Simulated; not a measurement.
**GeS: a two-dimensional sheet**

The cell was found from a structure generator's guess, not taken from experiment.

Theory: DFT PBE+D3(BJ), scalar-relativistic, plane waves, PAW. Plane waves to 420 eV, a k mesh through Γ of 12×12×1 on the computed 4-atom cell and Gaussian smearing (0.02 eV); no spin polarisation.

The sheet is periodic along a and b; c holds vacuum.

```cif
data_structure
_symmetry_space_group_name_H-M 'P 1'
_symmetry_Int_Tables_number 1
_cell_length_a 3.4894
_cell_length_b 3.4894
_cell_length_c 34.5044
_cell_angle_alpha 90.000
_cell_angle_beta 90.000
_cell_angle_gamma 120.000
_cell_volume 363.83
loop_
_atom_site_label
_atom_site_type_symbol
_atom_site_fract_x
_atom_site_fract_y
_atom_site_fract_z
_atom_site_occupancy
Ge1 Ge 0.00000 0.00000 0.20482 1
Ge2 Ge 0.66667 0.33333 0.33555 1
S1 S 0.33333 0.66667 0.24410 1
S2 S 0.00000 0.00000 0.37480 1
```

Energies over the elements count from the elements' standard structures at the same level, with no fitted energy shifts.

| Property | Result |
| --- | --- |
| Layer group | p3m1 (No. 69) |
| In-plane cell | a = 3.489 Å, b = 3.489 Å, γ = 120.0° |
| Area per atom | 2.64 Å² |
| Thickness between the outermost nuclei | 5.87 Å |
| Formation energy | −0.195 eV/atom |
| Band gap over mesh and path | 1.25 eV |
| Löwdin character of the top 1 eV of the valence band | S 3p 52 %, Ge 4p 26 %, Ge 4s 19 % |
| Löwdin character of the lowest 1 eV of the conduction band | Ge 4p 54 %, S 3p 31 %, unprojected 5 % |
| Bader charges (e) | Ge1 0.72, Ge2 0.75, S3 -0.74, S4 -0.72 |

Levels along Γ–M–K–Γ, in eV from a zero inside the gap, sorted by energy at each point. Points in fractions of the primitive reciprocal vectors: Γ (0.000 0.000 0.000), M (0.500 0.000 0.000), K (0.333 0.333 0.000).
| point | k (1/Å, with 2π) | band 17 | band 18 | band 19 | band 20 | band 21 | band 22 | band 23 |
| --- | --- | --- | --- | --- | --- | --- | --- | --- |
| Γ | 0.000 | -2.17 | -1.38 | -1.38 | -0.76 | 1.29 | 2.42 | 3.42 |
| - | 0.520 | -2.96 | -2.17 | -1.98 | -0.81 | 1.14 | 2.00 | 3.34 |
| M | 1.040 | -3.55 | -2.80 | -2.76 | -1.71 | 0.67 | 1.73 | 2.25 |
| - | 1.340 | -4.13 | -3.33 | -2.57 | -1.64 | 1.08 | 2.11 | 3.04 |
| K | 1.640 | -4.01 | -3.20 | -2.47 | -1.78 | 0.95 | 1.62 | 3.26 |
| - | 2.240 | -3.77 | -2.98 | -1.91 | -0.81 | 1.60 | 2.52 | 3.13 |
| Γ | 2.840 | -2.17 | -1.38 | -1.38 | -0.76 | 1.29 | 2.42 | 3.42 |

The last run used a 12×12×1 mesh for its 4-atom cell and Gaussian smearing of 0.02 eV. Kohn–Sham gaps at this level usually fall short of measured ones.

One of the runs behind this, the PBE+D3(BJ) single point (4 atoms in its input), took 1.8 min on one thread of Arm Neoverse V2, with a peak memory of 0.62 GiB. Command: `dft run input.yaml --threads 1 --pin off --max-ram 2560MiB --backend cpu --events-out ev --progress --plain --runs-dir out`. The host was shared, and the program was a development build.
